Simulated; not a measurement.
# In started on a Ge site in diamond Ge, 64 atoms, charge +1

Computed with DFT, PBEsol, PAW, plane waves.

Command:

```sh
dft run in.yaml --threads 8 --pin off --max-ram 118750MiB --runs-dir r --events-out ev --progress --plain --backend cuda --devices 0,
```

The input less its lattice and atoms:

```yaml
crystal:
  symmetry: { detect: false }
kpoints:
  mp_grid: { grid: [1, 1, 1], shift: [0.25, 0.25, 0.25] }
hamiltonian:
  xc: pbesol
total_charge: 1
scf:
  occupations: { method: fermi_dirac, width: 0.01 }
relax:
  f_tol: 0.03
  max_steps: 80
  escape_saddle: false
  adjacent_minimum: "off"
output:
  forces: true
  eigenvalues: true
  populations: true
  charged_corrections: { epsilon: 16 }
```

Start:

```
Ge In
1.0
    11.35118    0.00000    0.00000
     0.00000   11.35118    0.00000
     0.00000    0.00000   11.35118
Ge In
63 1
Cartesian
  11.3157 11.3502 0.0153
  0.0102 0.0431 5.6689
  0.0248 5.6800 11.3413
  0.0043 5.6654 5.6989
  5.6816 0.0350 11.3066
  5.6867 11.3383 5.6764
  5.7173 5.6623 11.3296
  1.4603 1.4184 1.3947
  1.4401 1.4450 7.0788
  1.4536 7.1235 1.4203
  1.4272 7.1009 7.1222
  7.0966 1.4167 1.3942
  7.0876 1.4161 7.0835
  7.0689 7.1014 1.4343
  7.0990 7.1494 7.1072
  2.8364 2.8535 11.3487
  2.8416 2.8607 5.6687
  2.8217 8.4918 11.3299
  2.8556 8.5241 5.6569
  8.5216 2.8442 11.3440
  8.5274 2.8335 5.6736
  8.5005 8.5146 0.0052
  8.4991 8.5394 5.6387
  4.2217 4.2416 1.3941
  4.2680 4.2586 7.0830
  4.2719 9.9074 1.4289
  4.2903 9.9177 7.0964
  9.9073 4.2737 1.3684
  9.9568 4.2479 7.0843
  9.9503 9.9482 1.4161
  9.9234 9.9068 7.1210
  2.8320 11.3511 2.8496
  2.8710 0.0079 8.5145
  2.8189 5.6906 2.8567
  2.8124 5.6621 8.5241
  8.5444 0.0313 2.8571
  8.5250 11.3441 8.4951
  8.5019 5.7050 2.8620
  8.5360 5.6343 8.4868
  4.2635 1.3946 4.2879
  4.2530 1.3875 9.9228
  4.2524 7.0861 4.2373
  4.2253 7.0970 9.9576
  9.9046 1.4348 4.2652
  9.9235 1.4180 9.9120
  9.9224 7.0847 4.2547
  9.9314 7.0867 9.9237
  0.0394 2.8624 2.8119
  11.3384 2.8301 8.5064
  11.3374 8.5121 2.8384
  11.3164 8.5013 8.5143
  5.6535 2.8112 2.8462
  5.6804 2.8144 8.5293
  5.6609 8.4725 2.8185
  5.6767 8.5298 8.5108
  1.3809 4.2316 4.2654
  1.4192 4.2845 9.9502
  1.4387 9.9458 4.2559
  1.4375 9.9417 9.9307
  7.0712 4.2592 4.2500
  7.0881 4.2401 9.9434
  7.0780 9.9183 4.2468
  7.0899 9.9372 9.9285
  5.6751 5.6516 5.6638
```

Steps:

| step | energy less the first (eV) | largest force component (eV/Å) |
| --- | --- | --- |
| start | 0.000 | 1.054 |
| 1 | -0.666 | 0.172 |
| 2 | -0.694 | 0.062 |
| 3 | -0.698 | 0.071 |
| 4 | -0.704 | 0.078 |
| 5 | -0.711 | 0.044 |
| 6 | -0.713 | 0.011 |

A structure on the way, about -0.67 eV from the start:

```xyz
64
Lattice="11.3512 0.0000 0.0000 0.0000 11.3512 0.0000 0.0000 0.0000 11.3512" Properties=species:S:1:pos:R:3 pbc="T T T"
Ge    0.0048    0.0011   11.3501
Ge    0.0051   11.3506    5.6957
Ge    0.0049    5.6968   11.3497
Ge    0.0006    5.6756    5.6792
Ge    5.6913    0.0043   11.3498
Ge    5.6784   11.3497    5.6710
Ge    5.6804    5.6744    0.0010
Ge    1.4175    1.4229    1.4190
Ge    1.4015    1.4033    7.1077
Ge    1.4016    7.1093    1.3990
Ge    1.4175    7.1011    7.0934
Ge    7.1062    1.3995    1.4019
Ge    7.1027    1.4166    7.0883
Ge    7.0931    7.1010    1.4226
Ge    7.1491    7.1541    7.1448
Ge    2.8445    2.8451    0.0112
Ge    2.8139    2.8162    5.6976
Ge    2.8380    8.5087   11.3372
Ge    2.8096    8.5565    5.6596
Ge    8.5173    2.8443   11.3491
Ge    8.5562    2.8123    5.6570
Ge    8.5149    8.5234   11.3484
Ge    8.5351    8.5390    5.6827
Ge    4.2559    4.2505    1.4321
Ge    4.1761    4.1841    7.1754
Ge    4.2369    9.9585    1.3871
Ge    4.2638    9.9244    7.1005
Ge    9.9557    4.2468    1.3911
Ge    9.9261    4.2612    7.1030
Ge    9.9416    9.9324    1.4096
Ge    9.9457    9.9429    7.0862
Ge    2.8414    0.0070    2.8359
Ge    2.8385   11.3445    8.5159
Ge    2.8131    5.7030    2.8116
Ge    2.8024    5.6642    8.5409
Ge    8.5269   11.3446    2.8304
Ge    8.5234   11.3417    8.5088
Ge    8.5543    5.6673    2.8016
Ge    8.5305    5.7008    8.5263
Ge    4.2572    1.4255    4.2552
Ge    4.2380    1.3909    9.9535
Ge    4.1836    7.1688    4.1846
Ge    4.2549    7.0930    9.9210
Ge    9.9519    1.3918    4.2394
Ge    9.9257    1.4154    9.9267
Ge    9.9271    7.0919    4.2511
Ge    9.9389    7.0982    9.9403
Ge    0.0095    2.8473    2.8384
Ge    0.0000    2.8378    8.5195
Ge    0.0006    8.5157    2.8331
Ge   11.3407    8.5163    8.5061
Ge    5.7033    2.8079    2.8108
Ge    5.6676    2.8038    8.5399
Ge    5.6578    8.5443    2.7922
Ge    5.6980    8.5326    8.5317
Ge    1.4168    4.2567    4.2551
Ge    1.3927    4.2481    9.9584
Ge    1.3889    9.9627    4.2391
Ge    1.4063    9.9245    9.9239
Ge    7.1739    4.1814    4.1713
Ge    7.0920    4.2603    9.9221
Ge    7.0972    9.9242    4.2474
Ge    7.0909    9.9450    9.9396
In    5.6827    5.6562    5.6750
```

End:

```
Ge In
1.0
    11.35118    0.00000    0.00000
     0.00000   11.35118    0.00000
     0.00000    0.00000   11.35118
Ge In
63 1
Cartesian
  0.0101 11.3503 11.3455
  11.3493 11.3473 5.6778
  11.3501 5.6838 11.3423
  0.0033 5.6728 5.6680
  5.6999 11.3477 11.3433
  5.6780 11.3492 5.6693
  5.6785 5.6743 11.3444
  1.4237 1.4163 1.4135
  1.3983 1.4025 7.0924
  1.3985 7.0945 1.4003
  1.3983 7.1002 7.0971
  7.0857 1.4072 1.4042
  7.0935 1.4234 7.0806
  7.0914 7.0811 1.4250
  7.1391 7.1486 7.1478
  2.8550 2.8474 0.0010
  2.8262 2.8176 5.6769
  2.8495 8.5081 11.3463
  2.8080 8.5458 5.6659
  8.5205 2.8357 11.3462
  8.5529 2.8114 5.6454
  8.5157 8.5107 11.3483
  8.5360 8.5256 5.6922
  4.2656 4.2633 1.4286
  4.1503 4.1984 7.1624
  4.2459 9.9400 1.4145
  4.2595 9.9260 7.0940
  9.9493 4.2495 1.4052
  9.9175 4.2586 7.0899
  9.9225 9.9307 1.4166
  9.9334 9.9459 7.0941
  2.8535 0.0058 2.8416
  2.8499 11.3505 8.5030
  2.8260 5.6835 2.8120
  2.8134 5.6755 8.5369
  8.5201 0.0003 2.8311
  8.5166 11.3511 8.5089
  8.5494 5.6511 2.8123
  8.5367 5.6949 8.5212
  4.2655 1.4310 4.2580
  4.2460 1.4147 9.9388
  4.1476 7.1637 4.2021
  4.2615 7.0993 9.9246
  9.9521 1.4050 4.2475
  9.9243 1.4194 9.9286
  9.9181 7.0946 4.2563
  9.9334 7.0954 9.9432
  0.0210 2.8323 2.8271
  0.0056 2.8384 8.5041
  0.0054 8.5112 2.8320
  11.3465 8.5186 8.5143
  5.7013 2.8211 2.8149
  5.6953 2.8385 8.5111
  5.6927 8.5168 2.8343
  5.7003 8.5295 8.5229
  1.4187 4.2592 4.2553
  1.3907 4.2509 9.9554
  1.3888 9.9600 4.2492
  1.4169 9.9318 9.9301
  7.1400 4.1964 4.2029
  7.0992 4.2691 9.9296
  7.0984 9.9310 4.2668
  7.0874 9.9393 9.9385
  5.6873 5.6772 5.6655
```

Self-consistency was reached.

Time: 18 s of wall time on one NVIDIA GB300 with 8 processor threads, on a host shared with other runs; peak host memory 2.3 GiB.

Task: How much energy did the relaxation gain, and which atom moved most?

Result: 0.71 eV in 6 steps, from a start with small random displacements; atom 25 (Ge) moved 0.15 Å, the median atom 0.04 Å (drift of the whole cell removed).

The run had no spin, and a state with a moment may lie lower. The one k point has no symmetry partners, which can distort the end along one axis.
